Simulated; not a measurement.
A single-point calculation of Sr₃CaF₈ on the sites of the fluorite structure (relaxed group Cmmm) with a plane-wave code, at the level PBE+SOC. The cell was relaxed beforehand with r2SCAN.

Input (YAML):
```yaml
crystal:
  lattice:
    - [4.0283627382, -5.7107862316, 0.0]
    - [4.0283627382, 5.7107862316, 0.0]
    - [0.0, 0.0, 4.0363218133]
  atoms:
    - { symbol: Sr, position: [0.0, 0.5, 0.0] }
    - { symbol: F, position: [0.3807305713, 0.1369832383, 0.5] }
    - { symbol: F, position: [0.1369832383, 0.3807305713, 0.5] }
    - { symbol: Ca, position: [0.5, 0.5, 0.5] }
    - { symbol: F, position: [0.8743796212, 0.1256203788, 0.0] }
    - { symbol: F, position: [0.6183878337, 0.3816121663, 0.0] }
    - { symbol: Sr, position: [0.0, 0.0, 0.5] }
    - { symbol: F, position: [0.3816121663, 0.6183878337, 0.0] }
    - { symbol: F, position: [0.1256203788, 0.8743796212, 0.0] }
    - { symbol: Sr, position: [0.5, 0.0, 0.0] }
    - { symbol: F, position: [0.8630167617, 0.6192694287, 0.5] }
    - { symbol: F, position: [0.6192694287, 0.8630167617, 0.5] }
kpoints:
  mp_grid: { grid: [4, 4, 6] }
  band_path:
    path:
      - [0.0, 0.0, 0.0]
      - [-0.5, 0.5, 0.0]
      - [-0.3743956923, 0.6256043077, 0.0]
      - [0.3743956923, 0.3743956923, 0.0]
      - [0.0, 0.0, 0.5]
      - [0.3743956923, 0.3743956923, 0.5]
      - [-0.3743956923, 0.6256043077, 0.5]
      - [-0.5, 0.5, 0.5]
      - [0.0, 0.5, 0.0]
      - [-0.005208, 0.0, 0.0]
    npoints: 1
hamiltonian:
  xc: pbe
scf:
  occupations: { method: fixed }
  n_extra_bands: 14
magnetization:
  noncollinear: true
  spin_orbit: true
output:
  forces: true
  stress: true
  eigenvalues: true
```

It took 14 s on 1 × NVIDIA H100 80GB HBM3 with 2 threads of AMD EPYC 7R13 Processor (Zen 3), with other jobs on the host; peak host memory 1.3 GiB.

Main lines of the log:
```
Functional definition: PBE
Crystal: 12 atoms, lattice volume = 185.712 Å³
Basis set: ecut = 420 eV, 3663 PW (Γ)
Bands: 110, of which v1, the nominal top of the filled ones, is band 96 counted from 1 (95 counted from 0)
Symmetry: 8 space group operations + 8 with time reversal
Magnetic group: BNS 65.482 (UNI 580)
k-points: 28 of 96
SCF 1 converged in 11 iterations: F = -18943.138682 eV  dr2 = 1.73e-8
NSCF: frozen V_eff on 10 k-points
SCF converged after 11 iterations
Free energy (F): -18943.138682 eV
Fermi energy:    3.353884 eV
--- Forces (eV/Å), atoms counted from 1 ---
  atom   1  Sr      0.00000      0.00000      0.00000
  atom   2  F     -0.01261    -0.01254      0.00000
  atom   3  F     -0.01261      0.01254      0.00000
  atom   4  Ca      0.00000      0.00000      0.00000
  atom   5  F       0.00000      0.00331      0.00000
  atom   6  F       0.00000    -0.01835      0.00000
  atom   7  Sr      0.00000      0.00000      0.00000
  atom   8  F       0.00000      0.01835      0.00000
  atom   9  F       0.00000    -0.00331      0.00000
  atom  10  Sr      0.00000      0.00000      0.00000
  atom  11  F       0.01261    -0.01254      0.00000
  atom  12  F       0.01261      0.01254      0.00000
--- Stress (GPa, compression-positive) ---
        2.609751       0.000000       0.000000
        0.000000       2.606506       0.000000
        0.000000       0.000000       2.610732
  P = ⅓ Tr σ = 2.6090 GPa (26.090 kbar)
--- Band table (eV; the first three rows and the last of 28) ---
  k-point 0: bands = […, 3.1015, 3.1015, 3.1644, 3.1644, 3.1875, 3.1875, 3.3539, 3.3539, 10.2518, 10.2518, 11.4420, 11.4420, 12.6242, 12.6242, …]
  k-point 1: bands = […, 3.0626, 3.0626, 3.0967, 3.0967, 3.1462, 3.1462, 3.3311, 3.3311, 10.7031, 10.7031, 11.5816, 11.5816, 12.3470, 12.3470, …]
  k-point 2: bands = […, 3.1157, 3.1157, 3.1438, 3.1438, 3.1680, 3.1680, 3.2989, 3.2989, 11.6078, 11.6078, 11.8217, 11.8217, 11.9340, 11.9340, …]
  k-point 27: bands = […, 3.0227, 3.0227, 3.0605, 3.0605, 3.2938, 3.2938, 3.3448, 3.3448, 11.2596, 11.2596, 11.5596, 11.5596, 12.7192, 12.7192, …]
```

The rows of the band table are 0: (0, 0, 0) = Γ, 1: (0, 0, 1/6), 2: (0, 0, 1/3), 27: (-1/2, -1/2, -1/2) = T.

PBE+SOC gives a direct gap of 6.90 eV at Γ. Edges are sought over the mesh and the listed points. At this geometry PBE+SOC finds +2.61 GPa, compression counted positive: its own equilibrium volume is larger.

Non-magnetic throughout. Whether this structure exists isn't addressed.
